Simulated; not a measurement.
# How an unstable BeMo2 structure lowers its energy

Theory: DFT PBE, scalar-relativistic, plane waves, PAW. Settings: cutoff 420 eV, Γ-centred meshes no coarser than 0.19 Å⁻¹ for metals and 0.3 Å⁻¹ for insulators (2π included), Gaussian smearing.

The start was the AlB2 type (P6/mmm, No. 191), relaxed within its symmetry. A cell of 6 atoms (2 times the primitive one) was then disturbed at random, relaxed without symmetry and relaxed once more on a fine mesh. The k mesh leaves about 4 meV/atom of noise in metals.

Before:

```
Be Mo
1.0
     4.41615    0.00000    0.00000
    -2.20808    3.82450    0.00000
     0.00000    0.00000    2.56669
Be Mo
1 2
Direct
  0.00000 0.00000 0.00000
  0.33333 0.66667 0.50000
  0.66667 0.33333 0.50000
```

After:

Space group P2_1/m (No. 11). a = 2.626 Å, b = 4.224 Å, c = 7.707 Å, α = 90.00°, β = 98.74°, γ = 90.00°
| atom | site | symmetry | x | y | z |
| --- | --- | --- | --- | --- | --- |
| Be | 2e | m | 0.8968 | 0.7500 | 0.7633 |
| Mo | 2e | m | 0.1935 | 0.2500 | 0.5856 |
| Mo | 2e | m | 0.3915 | 0.7500 | 0.0844 |

Is this a distortion of the same structure or a reconstruction, and what lowers the energy?

A reconstruction, from P6/mmm (No. 191) to P2_1/m (No. 11). Each Be has on average 11 Mo contacts in place of 12, shorter on average (2.85 → 2.79 Å); each Mo has on average 8 Mo contacts in place of 5, longer on average (2.56 → 2.80 Å).

What does it gain?

278 meV/atom, with the volume going from 14.45 to 14.08 Å³/atom. Against the elements the energy goes from 0.45 to 0.17 eV/atom, so the compound stays hypothetical.

Cost: 4 runs of about 4.2 core-minutes in all, on Intel Xeon 6975P-C (Granite Rapids) (shared hosts).